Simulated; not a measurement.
Theory: DFT PBE, scalar-relativistic, plane waves, PAW. All cells share a 420 eV cutoff and Γ-centred k meshes spaced at most about 0.3 Å⁻¹ (about 0.25 or finer for metals, 2π included). No spin polarisation in the final relaxations.

These are static total energies at zero pressure.

Two forms of Sb were relaxed alike.

A. Space group P4/mbm (No. 127), tetragonal, a = 7.917 Å, c = 3.139 Å. Around Sb on a site of symmetry m2m lie 1 Sb at 2.92 Å and 4 Sb at 3.10–3.14 Å; around Sb on a site of symmetry 4/m lie 6 Sb at 3.10–3.14 Å.

B. Space group Pm-3m (No. 221), cubic, a = 3.110 Å. Sb is surrounded by 6 Sb at 3.11 Å.

**Question.** Which form is favoured at zero pressure, and by what margin per atom?

**Answer.** B is lower, by 74 meV/atom. A has space group P4/mbm (No. 127), 32.8 Å³/atom and no gap on its mesh; B has the simple cubic type, space group Pm-3m (No. 221), 30.1 Å³/atom and no gap. Counting all near atoms (those within 1.25 times the shortest such distance or 1.15 times the sum of covalent radii; a slash parts the counts of unlike sites), A has Sb 5/6 and B has Sb 6. The denser one is the lower, and pressure would at first widen the difference. Both come from invented guesses. The part of the Crystallography Open Database at hand lists Sb in space groups No. 139, 166, 194, 221, 225 and others; sharing a group (Pm-3m) doesn't make a cell the listed structure.

Spin–orbit coupling, which can matter for Sb, is left out. Cells relaxed within their symmetry can be saddle points.

Time and hardware: of two of the runs behind this (PBE cell relaxation), the shorter needed 1.7 min of wall time and the longer 4.2 min, on one thread of Arm Neoverse V1. Launch command: `dft run input.yaml --threads 1 --pin off --max-ram 2560MiB --backend cpu --events-out ev --progress --plain --runs-dir out`. The hosts were shared with other jobs. The program was a development build.
